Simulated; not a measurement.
These are results of DFT PBE, scalar-relativistic, plane waves, PAW, and for the lanthanide a 4f-in-core norm-conserving potential, in the program, not measurements. Cutoff 770 eV, Γ-centred meshes of about 0.25 Å⁻¹ or finer for metals and 0.3 Å⁻¹ for insulators (2π included), Gaussian smearing. No spin polarisation.

All energies are static (0 K, no zero-point motion).

Compare these two cells of ErB4O, each relaxed at this level.

1.

```xyz
6
Lattice="3.1647 0.0000 0.0000 0.0000 5.0457 0.0000 -1.1118 0.0000 4.2946" Properties=species:S:1:pos:R:3 pbc="T T T"
Er    1.0265    3.6577    2.1473
B     1.8152    1.1518    1.8633
B     0.2377    1.1518    2.4313
B     2.4014    1.8215    0.3781
B    -0.3485    1.8215    3.9166
O     1.5824    3.1550    0.0000
```

2.

```xyz
6
Lattice="1.7204 0.9932 6.8187 -1.7204 0.9932 6.8187 0.0000 -1.9865 6.8187" Properties=species:S:1:pos:R:3 pbc="T T T"
Er    0.0000    0.0000    0.4278
B     0.8605   -0.4968    9.6342
B    -0.8605   -0.4968    9.6342
B     0.0000    0.9936    9.6342
B     0.0000    0.0000    3.3771
O     0.0000    0.0000   13.3188
```

Question: Which would you expect to be lower, and how large is the difference?

Answer: Cell 2 is lower, by 111 meV/atom. Cell 1 has space group P2 (No. 3), 11.4 Å³/atom and no gap on its mesh; cell 2 has space group R3m (No. 160), 11.7 Å³/atom and no gap. Counting B or Er atoms around O (for each partner element, those within 1.25 times its shortest distance or 1.15 times the sum of covalent radii, where it is the nearest in units of that sum or under 1.3; a plus sign parts groups by distance over the sum of covalent radii), cell 1 has O 2+2 and cell 2 has O 3. Cell 1 and cell 2 both hold B–B nets. Both come from trial cells of a structure search.

No dispersion correction is applied, so the spacing and binding between layers, chains or molecules are poorly described (R3m), and this can change margins and order among such cells. Cells relaxed within their symmetry can be saddle points.

The lanthanide is trivalent by construction, without f bands, f moments or other valences.

Of two of the runs behind this (PBE cell relaxation; inputs of 6 atoms), the shorter needed 5.8 min of wall time and the longer 12 min, on one thread of Intel Xeon Platinum 8259CL (Skylake/Cascade Lake). Launch command: `dft run input.yaml --threads 1 --pin off --max-ram 2816MiB --backend cpu --events-out ev --progress --plain --runs-dir out`. The hosts were shared, so the times are rough. The program was a development build.
